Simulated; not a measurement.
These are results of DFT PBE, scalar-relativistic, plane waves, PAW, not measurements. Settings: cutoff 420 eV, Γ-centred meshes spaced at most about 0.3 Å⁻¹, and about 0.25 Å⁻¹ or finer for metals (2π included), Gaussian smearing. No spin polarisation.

Temperature and zero-point effects are left out.

Two forms of Sr₂Pb₃WC₂ were relaxed alike.

1.

Space group P6/mmm (No. 191). a = 6.499 Å, b = 6.499 Å, c = 5.559 Å, α = 90.00°, β = 90.00°, γ = 120.00°
| atom | site | symmetry | x | y | z |
| --- | --- | --- | --- | --- | --- |
| Sr | 2d | -6m2 | 0.3333 | 0.6667 | 0.5000 |
| Pb | 3f | mmm | 0.5000 | 0.0000 | 0.0000 |
| W | 1a | 6/mmm | 0.0000 | 0.0000 | 0.0000 |
| C | 2e | 6mm | 0.0000 | 0.0000 | 0.6184 |

2.

Space group P6mm (No. 183). a = 5.352 Å, b = 5.352 Å, c = 8.303 Å, α = 90.00°, β = 90.00°, γ = 120.00°
```
atom  site  symmetry       x       y       z
  Sr    2b       3m.  0.3333  0.6667  0.3388
  Pb    2b       3m.  0.3333  0.6667  0.7309
  Pb    1a       6mm  0.0000  0.0000  0.9549
   W    1a       6mm  0.0000  0.0000  0.6075
   C    1a       6mm  0.0000  0.0000  0.2153
   C    1a       6mm  0.0000  0.0000  0.3787
```

**Question.** Which form is favoured at zero pressure, and by what margin per atom?

**Answer.** Cell 1 is lower, by 163 meV/atom. Cell 1 has space group P6/mmm (No. 191), 25.4 Å³/atom and no gap on its mesh; cell 2 has space group P6mm (No. 183), 25.7 Å³/atom and no gap. Counting Pb, Sr or W atoms around C (for each partner element, those within 1.25 times its shortest distance or 1.15 times the sum of covalent radii, where it is the nearest in units of that sum or under 1.3; a plus sign parts groups by distance over the sum of covalent radii), cell 1 has C 1 and cell 2 has C 1+6. Cell 1 and cell 2 both hold C–C pairs. Even the lower one lies +0.51 eV/atom against the reference forms of the elements (uncorrected), so neither is stable at this level. Both come from invented guesses. The lowest form computed isn't among them: it has space group Pm (No. 6), 27.1 Å³/atom and lies 0.40 eV/atom below the best shown.

Spin–orbit coupling, which can matter for Pb and W, is left out. Cells relaxed within their symmetry can be saddle points. Some candidate types were left out of the draw beforehand, so a known form may be missing.
